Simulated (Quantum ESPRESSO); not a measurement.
# CrB (Fm-3m) in Quantum ESPRESSO: single point with PBE

Aim: the single point of CrB with PBE.

All numbers are computed with Quantum ESPRESSO 7.5; they aren't measurements. Logs are shortened: lines on timing, memory, paths and dates and some standing lists are left out, and cuts for length are marked.

### 1 Starting point

Symmetry: Fm-3m, No. 225, cubic system. The conventional cell has a = 4.159 Å, b = 4.159 Å, c = 4.159 Å, α = 90.00°, β = 90.00°, γ = 90.00°. Cr (site symmetry m-3m) has 6 B at 2.08 Å as nearest neighbours. B (site symmetry m-3m) has 6 Cr at 2.08 Å as nearest neighbours.

The cell was built by a generator and needn't be a form met in nature.

### 2 Single point, PBE, collinear spin, ferromagnetic start

The input, run.py:

```python
import numpy as np
from ase.calculators.espresso import Espresso, EspressoProfile
from ase import Atoms

atoms = Atoms(['Cr', 'B'],
              cell=[[0.0, 2.07968, 2.07968], [2.07968, 0.0, 2.07968], [2.07968, 2.07968, 0.0]],
              scaled_positions=[[0.5, 0.5, 0.5], [0.0, 0.0, 0.0]],
              pbc=True)
atoms.set_initial_magnetic_moments([3.0, 0.0])

input_data = {
    'control': {'calculation': 'scf', 'prefix': 'pwscf', 'outdir': './tmp', 'tprnfor': True, 'tstress': True, 'disk_io': 'nowf'},
    'system': {'ecutwfc': 55.0, 'ecutrho': 440.0, 'nbnd': 18, 'occupations': 'smearing', 'smearing': 'fd', 'degauss': 0.00367493, 'nspin': 2},
    'electrons': {'conv_thr': 4e-10, 'electron_maxstep': 120, 'mixing_beta': 0.3},
}
pseudopotentials = {'Cr': 'cr_pbe_v1.5.uspp.F.UPF', 'B': 'b_pbe_v1.4.uspp.F.UPF'}
profile = EspressoProfile(command='pw.x', pseudo_dir='pseudo')
dft = Espresso(profile=profile, input_data=input_data, pseudopotentials=pseudopotentials, kpts=(11, 11, 11), koffset=(0, 0, 0))
atoms.calc = dft

print(f'energy {atoms.get_potential_energy():.8f} eV')
print('forces (eV/A)')
print(np.round(atoms.get_forces(), 6))
print('stress (eV/A^3, Voigt)')
print(np.round(atoms.get_stress(), 8))
print(f'Fermi level {dft.get_fermi_level():.4f} eV')
```

Potentials or basis: SSSP 1.3 efficiency PBE.

Run with:

```sh
$ OMP_NUM_THREADS=1 python run.py
```

The log of the run:

```text
energy -2474.84130766 eV
forces (eV/A)
[[ 0. -0. -0.]
 [-0.  0.  0.]]
stress (eV/A^3, Voigt)
[ 0.00174634  0.00174634  0.00174634 -0.         -0.         -0.        ]
Fermi level 16.6058 eV
```

espresso.pwi:

```text
&CONTROL
   calculation      = 'scf'
   tstress          = .true.
   tprnfor          = .true.
   outdir           = './tmp'
   prefix           = 'pwscf'
   disk_io          = 'nowf'
   pseudo_dir       = 'pseudo'
/
&SYSTEM
   nbnd             = 18
   ecutwfc          = 55.0
   ecutrho          = 440.0
   occupations      = 'smearing'
   degauss          = 0.00367493
   smearing         = 'fd'
   nspin            = 2
   starting_magnetization(1) = 3.0
   starting_magnetization(2) = 0.0
   ntyp             = 2
   nat              = 2
   ibrav            = 0
/
&ELECTRONS
   electron_maxstep = 120
   conv_thr         = 4e-10
   mixing_beta      = 0.3
/
&IONS
/
&CELL
/
&FCP
/
&RISM
/
ATOMIC_SPECIES
Cr  51.9961 cr_pbe_v1.5.uspp.F.UPF
B  10.81 b_pbe_v1.4.uspp.F.UPF

K_POINTS automatic
11 11 11  0 0 0

CELL_PARAMETERS angstrom
0.00000000000000 2.07968000000000 2.07968000000000
2.07968000000000 0.00000000000000 2.07968000000000
2.07968000000000 2.07968000000000 0.00000000000000

ATOMIC_POSITIONS angstrom
Cr  2.0796800000 2.0796800000 2.0796800000  
B  0.0000000000 0.0000000000 0.0000000000
```

espresso.pwo:

```text
This program is part of the open-source Quantum ESPRESSO suite
     for quantum simulation of materials; please cite
         "P. Giannozzi et al., J. Phys.:Condens. Matter 21 395502 (2009);
         "P. Giannozzi et al., J. Phys.:Condens. Matter 29 465901 (2017);
         "P. Giannozzi et al., J. Chem. Phys. 152 154105 (2020);
     in publications or presentations arising from this work. More details at

Warning: card &CELL ignored
Warning: card &FCP ignored
Warning: card &RISM ignored

     Message from routine setup:
     using ibrav=0 with symmetry is DISCOURAGED, use correct ibrav instead

     G-vector sticks info
     --------------------
     sticks:   dense  smooth     PW     G-vecs:    dense   smooth      PW
     Sum         931     475    151                18907     6735    1243

     Using Slab Decomposition

     bravais-lattice index     =            0
     lattice parameter (alat)  =       5.5579  a.u.
     unit-cell volume          =     121.3993 (a.u.)^3
     number of atoms/cell      =            2
     number of atomic types    =            2
     number of electrons       =        17.00
     number of Kohn-Sham states=           18
     kinetic-energy cutoff     =      55.0000  Ry
     charge density cutoff     =     440.0000  Ry
     scf convergence threshold =      4.0E-10
     mixing beta               =       0.3000
     number of iterations used =            8  plain     mixing
     Exchange-correlation=  SLA  PW   PBX  PBC
                           (   1   4   3   4   0   0   0)

     celldm(1)=   5.557896  celldm(2)=   0.000000  celldm(3)=   0.000000
     celldm(4)=   0.000000  celldm(5)=   0.000000  celldm(6)=   0.000000

     crystal axes: (cart. coord. in units of alat)
               a(1) = (   0.000000   0.707107   0.707107 )
               a(2) = (   0.707107   0.000000   0.707107 )
               a(3) = (   0.707107   0.707107   0.000000 )

     reciprocal axes: (cart. coord. in units 2 pi/alat)
               b(1) = ( -0.707107  0.707107  0.707107 )
               b(2) = (  0.707107 -0.707107  0.707107 )
               b(3) = (  0.707107  0.707107 -0.707107 )

     PseudoPot. # 1 for Cr read from file:
     cr_pbe_v1.5.uspp.F.UPF
     Pseudo is Ultrasoft + core correction, Zval = 14.0
     Generated by new atomic code, or converted to UPF format
     Using radial grid of  857 points,  6 beta functions with:
                l(1) =   0
                l(2) =   0
                l(3) =   1
                l(4) =   1
                l(5) =   2
                l(6) =   2
     Q(r) pseudized with  8 coefficients,  rinner =    0.950   0.950   0.950
                                                       0.950   0.950

     PseudoPot. # 2 for B  read from file:
     b_pbe_v1.4.uspp.F.UPF
     Pseudo is Ultrasoft + core correction, Zval =  3.0
     Generated by new atomic code, or converted to UPF format
     Using radial grid of  781 points,  4 beta functions with:
                l(1) =   0
                l(2) =   0
                l(3) =   1
                l(4) =   1
     Q(r) pseudized with  8 coefficients,  rinner =    1.100   1.100   1.100

     atomic species   valence    mass     pseudopotential
     Cr               14.00    51.99610     Cr( 1.00)
     B                 3.00    10.81000     B ( 1.00)

     Starting magnetic structure
     atomic species   magnetization
     Cr              0.214
     B               0.000

     48 Sym. Ops., with inversion, found

   Cartesian axes

     site n.     atom                  positions (alat units)
         1        Cr     tau(   1) = (   0.7071068   0.7071068   0.7071068  )
         2        B      tau(   2) = (   0.0000000   0.0000000   0.0000000  )

     number of k points=    56  Fermi-Dirac smearing, width (Ry)=  0.0037
                       cart. coord. in units 2pi/alat
        k(    1) = (   0.0000000   0.0000000   0.0000000), wk =   0.0007513
        k(    2) = (   0.0642824   0.0642824  -0.0642824), wk =   0.0060105
        k(    3) = (   0.1285649   0.1285649  -0.1285649), wk =   0.0060105
        k(    4) = (   0.1928473   0.1928473  -0.1928473), wk =   0.0060105
        k(    5) = (   0.2571297   0.2571297  -0.2571297), wk =   0.0060105
        k(    6) = (   0.3214122   0.3214122  -0.3214122), wk =   0.0060105
[... 48 lines left out ...]
        k(   55) = (  -0.0642824  -0.4499770   0.7071068), wk =   0.0180316
        k(   56) = (   0.0000000  -0.3856946   0.6428243), wk =   0.0180316

     Dense  grid:    18907 G-vectors     FFT dimensions: (  40,  40,  40)

     Smooth grid:     6735 G-vectors     FFT dimensions: (  27,  27,  27)

     Check: negative core charge=   -0.000006
     Generating pointlists ...
     new r_m :   0.2917 (alat units)  1.6211 (a.u.) for type    1
     new r_m :   0.2917 (alat units)  1.6211 (a.u.) for type    2

     Initial potential from superposition of free atoms

     starting charge      15.9997, renormalised to      17.0000

     negative rho (up, down):  3.813E-04 2.447E-04
     Starting wfcs are   14 randomized atomic wfcs +    4 random wfcs

     Self-consistent Calculation

     iteration #  1     ecut=    55.00 Ry     beta= 0.30
     Davidson diagonalization with overlap
     ethr =  1.00E-02,  avg # of iterations =  4.8

     negative rho (up, down):  4.432E-04 6.556E-04

     total energy              =    -180.80349544 Ry
     estimated scf accuracy    <       4.43650365 Ry

     total magnetization       =     0.48 Bohr mag/cell
     absolute magnetization    =     0.67 Bohr mag/cell

     iteration #  2     ecut=    55.00 Ry     beta= 0.30
     Davidson diagonalization with overlap
     ethr =  1.00E-02,  avg # of iterations =  2.0

     negative rho (up, down):  3.172E-04 6.010E-04

     total energy              =    -181.71460967 Ry
     estimated scf accuracy    <       0.95292460 Ry

     total magnetization       =     1.60 Bohr mag/cell
     absolute magnetization    =     1.85 Bohr mag/cell

     iteration #  3     ecut=    55.00 Ry     beta= 0.30
     Davidson diagonalization with overlap
     ethr =  5.61E-03,  avg # of iterations =  1.0

     negative rho (up, down):  2.587E-04 1.020E-03

     total energy              =    -181.87736643 Ry
     estimated scf accuracy    <       0.04807610 Ry

     total magnetization       =     1.03 Bohr mag/cell
     absolute magnetization    =     1.33 Bohr mag/cell

     iteration #  4     ecut=    55.00 Ry     beta= 0.30
     Davidson diagonalization with overlap
     ethr =  2.83E-04,  avg # of iterations =  1.3

     negative rho (up, down):  8.651E-05 1.902E-03

     total energy              =    -181.88815607 Ry
     estimated scf accuracy    <       0.01517190 Ry

     total magnetization       =     1.00 Bohr mag/cell
     absolute magnetization    =     1.29 Bohr mag/cell

     iteration #  5     ecut=    55.00 Ry     beta= 0.30
     Davidson diagonalization with overlap
     ethr =  8.92E-05,  avg # of iterations =  1.7

     negative rho (up, down):  9.187E-05 1.806E-03

     total energy              =    -181.89556855 Ry
     estimated scf accuracy    <       0.01050935 Ry

     total magnetization       =     0.65 Bohr mag/cell
     absolute magnetization    =     0.92 Bohr mag/cell

     iteration #  6     ecut=    55.00 Ry     beta= 0.30
     Davidson diagonalization with overlap
     ethr =  6.18E-05,  avg # of iterations =  1.0

     negative rho (up, down):  2.438E-04 3.792E-04

     total energy              =    -181.88827981 Ry
     estimated scf accuracy    <       0.00971646 Ry

     total magnetization       =     0.61 Bohr mag/cell
     absolute magnetization    =     0.86 Bohr mag/cell
[... 115 lines left out ...]
     total energy              =    -181.89749578 Ry
     estimated scf accuracy    <       0.00000020 Ry

     total magnetization       =     0.00 Bohr mag/cell
     absolute magnetization    =     0.01 Bohr mag/cell

     iteration # 17     ecut=    55.00 Ry     beta= 0.30
     Davidson diagonalization with overlap
     ethr =  1.16E-09,  avg # of iterations =  2.0

     negative rho (up, down):  3.184E-04 3.180E-04

     total energy              =    -181.89749699 Ry
     estimated scf accuracy    <          7.1E-09 Ry

     total magnetization       =    -0.00 Bohr mag/cell
     absolute magnetization    =     0.00 Bohr mag/cell

     iteration # 18     ecut=    55.00 Ry     beta= 0.30
     Davidson diagonalization with overlap
     ethr =  4.18E-11,  avg # of iterations =  1.2

     negative rho (up, down):  3.183E-04 3.182E-04

     total energy              =    -181.89749699 Ry
     estimated scf accuracy    <          3.5E-09 Ry

     total magnetization       =    -0.00 Bohr mag/cell
     absolute magnetization    =     0.00 Bohr mag/cell

     iteration # 19     ecut=    55.00 Ry     beta= 0.30
     Davidson diagonalization with overlap
     ethr =  2.06E-11,  avg # of iterations =  2.0

     negative rho (up, down):  3.182E-04 3.182E-04

     total energy              =    -181.89749701 Ry
     estimated scf accuracy    <          4.2E-10 Ry

     total magnetization       =    -0.00 Bohr mag/cell
     absolute magnetization    =     0.00 Bohr mag/cell

     iteration # 20     ecut=    55.00 Ry     beta= 0.30
     Davidson diagonalization with overlap
     ethr =  2.44E-12,  avg # of iterations =  1.8

     negative rho (up, down):  3.182E-04 3.182E-04

     Magnetic moment per site  (integrated on atomic sphere of radius R)
     atom   1 (R=0.292)  charge= 11.2679  magn= -0.0000
     atom   2 (R=0.292)  charge=  2.0724  magn=  0.0000

     End of self-consistent calculation

     Number of k-points >= 100: set verbosity='high' to print the bands.

     the Fermi energy is    16.6058 ev

!    total energy              =    -181.89749701 Ry
     estimated scf accuracy    <          2.3E-10 Ry
     smearing contrib. (-TS)   =      -0.00084168 Ry
     internal energy E=F+TS    =    -181.89665533 Ry

     The total energy is F=E-TS. E is the sum of the following terms:
     one-electron contribution =     -68.38978405 Ry
     hartree contribution      =      43.17058561 Ry
     xc contribution           =     -25.45257626 Ry
     ewald contribution        =    -131.22488063 Ry

     total magnetization       =     0.00 Bohr mag/cell
     absolute magnetization    =     0.00 Bohr mag/cell

     convergence has been achieved in  20 iterations

     negative rho (up, down):  3.182E-04 3.182E-04

     Forces acting on atoms (cartesian axes, Ry/au):

     atom    1 type  1   force =     0.00000000   -0.00000000   -0.00000000
     atom    2 type  2   force =    -0.00000000    0.00000000    0.00000000

     Total force =     0.000000     Total SCF correction =     0.000000

     Computing stress (Cartesian axis) and pressure

     negative rho (up, down):  3.182E-04 3.182E-04
          total   stress  (Ry/bohr**3)                   (kbar)     P=       -2.80
  -0.00001902   0.00000000   0.00000000           -2.80        0.00        0.00
   0.00000000  -0.00001902   0.00000000            0.00       -2.80        0.00
   0.00000000  -0.00000000  -0.00001902            0.00       -0.00       -2.80

=------------------------------------------------------------------------------=
   JOB DONE.
=------------------------------------------------------------------------------=
```

Run time: 53 s. Hardware: 1 thread of Arm Neoverse V2, shared host; peak memory 0.13 GiB.

What came out:

| Quantity | Value |
| --- | --- |
| Free energy | -2474.8415 eV |
| Pressure | -0.3 GPa |
| Band gap on the k mesh | none (metal or under the smearing width) |
| Net moment | 0.00 μB per cell |
| Absolute moment | 0.00 μB per cell |
| Valence electrons inside the program's atomic spheres | Cr 11.27; B 2.07 |

Caveat: the starting moments collapsed, and a magnetic state may lie lower.

### 3 For comparison

An earlier run on the cell as given: functional PBE; potentials or basis SSSP 1.3 efficiency PBE; cutoff 748 eV; density cutoff 5987 eV; k mesh 11 × 11 × 11; occupations fermi-dirac, width 0.05 eV; collinear spin, ferromagnetic start; starting moments [3.0, 0.0] μB.

- Pressure: -0.3 GPa
- Band gap on the k mesh: none (metal or under the smearing width)
- Net moment: 0.00 μB per cell
- Absolute moment: 0.00 μB per cell
- Valence electrons inside the program's atomic spheres: Cr 11.27; B 2.07
